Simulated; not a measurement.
The elements of this relaxed trial crystal are hidden behind letters.

```
lattice vectors (Å)
   3.7473    0.0000    0.0000
  -1.8736    3.2452    0.0000
   0.0000    0.0000   12.4117
fractional positions
X 0.3333 0.6667 0.0125
X 0.3333 0.6667 0.4928
X 0.6667 0.3333 0.2531
Z 0.6667 0.3333 0.7562
Q 0.3333 0.6667 0.1939
Q 0.3333 0.6667 0.6729
Q 0.6667 0.3333 0.4343
Q 0.6667 0.3333 0.9541
```

The calculation used an electronic-structure code, DFT PBE, scalar-relativistic, plane waves, PAW. Cutoff 420 eV, Γ-centred 6×6×2 mesh (8-atom cell), Gaussian smearing of 0.02 eV, no spin polarisation.

| Quantity | Value |
| --- | --- |
| Space group | P3m1 (No. 156) |
| Conventional cell | a = 3.747 Å, c = 12.412 Å |
| Volume per atom | 18.87 Å³ |
| Density | 4.49 g/cm³ |
| Energy over the elements | −0.733 eV/atom |
| Gap on the 6×6×2 mesh of the 8-atom cell | 2.61 eV |

Energies are uncorrected and count from the elements' standard states at the same level.

Problem. X is an s-block element of period 2, Z is a d-block element of period 4 and Q is a p-block element of period 4. Which elements are they?

Solution. X = Be, Z = Zn, Q = Se, so the formula is Be3ZnSe4. Density times volume gives a mean mass of 4.49 × 18.87/1.6605 = 51.0 u per atom, and this set has 51.0 u. Among the elements that the hints allow, noble gases aside, only these give it. Be on its first site has 4 Se at 2.25–2.28 Å; Zn has 4 Se at 2.40–2.46 Å; Se on its first site has 4 Be at 2.25–2.28 Å; 5 more sites not described.

Kohn–Sham gaps at this level usually fall short of measured ones. A later test with randomly moved atoms came back to the same energy, though modes that don't fit the test's cell weren't probed. Another cell of Be3ZnSe4 relaxed alike, in P-4m2, lies 20 meV/atom lower, so this cell isn't the stable form at this level.

Wall-clock times with 8 atoms in the input, where recorded: PBE single point, 4.8 s; PBE cell relaxation (3 runs), 10 to 29 s each. They ran on one thread of Intel Xeon 6975P-C (Granite Rapids). Launch command: `dft run input.yaml --threads 1 --pin off --max-ram 2560MiB --backend cpu --events-out ev --progress --plain --runs-dir out`. This isn't a like-for-like benchmark. The hosts were shared, and the program was a development build.
